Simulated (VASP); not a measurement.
# From an unnamed-code input to VASP: InP (strained zincblende)

Unnamed-code input

```yaml
crystal:
  lattice:
    - [0.0667556006, 2.953787638, 2.953787638]
    - [2.953787638, 0.0667556006, 2.953787638]
    - [3.0205432386, 3.0205432386, 0.0]
  atoms:
    - { symbol: In, position: [0.0037273049, 0.0037273049, -0.0037273049] }
    - { symbol: P, position: [0.2462726951, 0.2462726951, 0.2537273049] }
kpoints:
  mp_grid: { grid: [8, 8, 8] }
  band_path:
    path:
      - [0.0, 0.0, 0.0]
      - [-0.5, -0.5, 0.0]
      - [-0.375, -0.375, 0.25]
      - [-0.375, 0.0, 0.375]
      - [0.0, 0.0, 0.5]
      - [-0.5, -0.25, 0.25]
    npoints: 1
hamiltonian:
  xc: pbe
scf:
  occupations: { method: fermi_dirac, width: 0.02 }
  n_extra_bands: 4
output:
  forces: true
  stress: true
  eigenvalues: true
```

**Question.** Which VASP files do the same job?

**Answer.** 

INCAR

```
LASPH = .TRUE.
ISIF = 2
ENCUT = 520
PREC = Accurate
IBRION = -1
NBANDS = 16
GGA = PE
LCHARG = .FALSE.
SIGMA = 0.02
LWAVE = .FALSE.
LREAL = .FALSE.
ISMEAR = -1
EDIFF = 1E-7
NSW = 0
NELM = 120
```

KPOINTS

```
KPOINTS created by Atomic Simulation Environment
0
Gamma
8 8 8
0 0 0
```

KPOINTS_OPT

```
special points
6
Reciprocal
0.0000000000 0.0000000000 0.0000000000 1
-0.5000000000 -0.5000000000 0.0000000000 1
-0.3750000000 -0.3750000000 0.2500000000 1
-0.3750000000 0.0000000000 0.3750000000 1
0.0000000000 0.0000000000 0.5000000000 1
-0.5000000000 -0.2500000000 0.2500000000 1
```

POSCAR

```
In P
 1.0000000000000000
     0.0667556006000000    2.9537876380000001    2.9537876380000001
     2.9537876380000001    0.0667556006000000    2.9537876380000001
     3.0205432386000002    3.0205432386000002    0.0000000000000000
 In  P
   1   1
Cartesian
  0.0000000000000000  0.0000000000000000  0.0220193341740513
  1.5102716193000001  1.5102716193000001  1.4548744848259485
```

VASP ran with the recommended PBE PAW datasets (18 valence electrons in the cell). Other inputs would serve too.

```json
{"": "gap between bands v and c", "unnamed code": "0.41 eV", "VASP": "0.41 eV"}
{"": "least direct gap", "unnamed code": "0.41 eV", "VASP": "0.41 eV"}
{"": "pressure", "unnamed code": "1.7 GPa", "VASP": "1.6 GPa"}
{"": "largest force", "unnamed code": "0.01 eV/Å", "VASP": "0.01 eV/Å"}
```

Datasets and cutoffs are each program's own. VASP's cell holds 18 valence electrons and the unnamed code's 18. The unnamed code's stress includes a Pulay correction; VASP's doesn't.

The PBE single point behind this (2 atoms in its input) took 67 s on one MPI rank of Intel Xeon Platinum 8488C. The command was `mpirun -np 1 vasp_std`. The host was shared with other jobs.
